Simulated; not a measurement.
Method: DFT PBE, scalar-relativistic, plane waves, PAW. All cells share a 420 eV cutoff and Γ-centred k meshes spaced at most about 0.3 Å⁻¹ (about 0.25 or finer for metals, 2π included). No spin polarisation.

These are static total energies at zero pressure.

Two relaxed structures of Li₄Co:

A.

```
CELL_PARAMETERS angstrom
-2.85163 2.85163 2.85163
2.85163 -2.85163 2.85163
2.85163 2.85163 -2.85163
ATOMIC_POSITIONS crystal
Li 0.00000 0.00000 0.50000
Li 0.50000 0.00000 0.00000
Li 0.50000 0.50000 0.50000
Li 0.00000 0.50000 0.00000
Co 0.00000 0.00000 0.00000
```

B.

```
CELL_PARAMETERS angstrom
4.60587 0.00000 0.00000
0.00000 4.60587 0.00000
0.00000 0.00000 4.60587
ATOMIC_POSITIONS crystal
Li 0.50000 0.00000 0.00000
Li 0.00000 0.50000 0.00000
Li 0.00000 0.00000 0.50000
Li 0.50000 0.50000 0.50000
Co 0.00000 0.00000 0.00000
```

**Question.** Which form is favoured at zero pressure, and by what margin per atom?

**Answer.** A is lower, by 50 meV/atom. A has space group Im-3m (No. 229), 18.6 Å³/atom and no gap on its mesh; B has space group Pm-3m (No. 221), 19.5 Å³/atom and no gap. Counting all near atoms (those within 1.25 times the shortest distance at each site; a plus sign parts nearer from farther groups; a slash parts the counts of unlike sites), A has Li 2+6, Co 8 and B has Li 2/12+8, Co 6. The denser one is the lower, and pressure would at first widen the difference. Even the lower one lies +0.49 eV/atom against the reference forms of the elements (uncorrected), so neither is stable at this level. In A, Li has 2 Co at 2.47 Å and 6 Li at 2.85 Å; Co has 8 Li at 2.47 Å. In B, around Li on a site of symmetry 4/mmm lie 2 Co at 2.30 Å and 12 Li at 3.26 Å; around Li on a site of symmetry m-3m lie 12 Li at 3.26 Å; Co has 6 Li at 2.30 Å. Both come from invented guesses.

Cells relaxed within their symmetry can be saddle points.
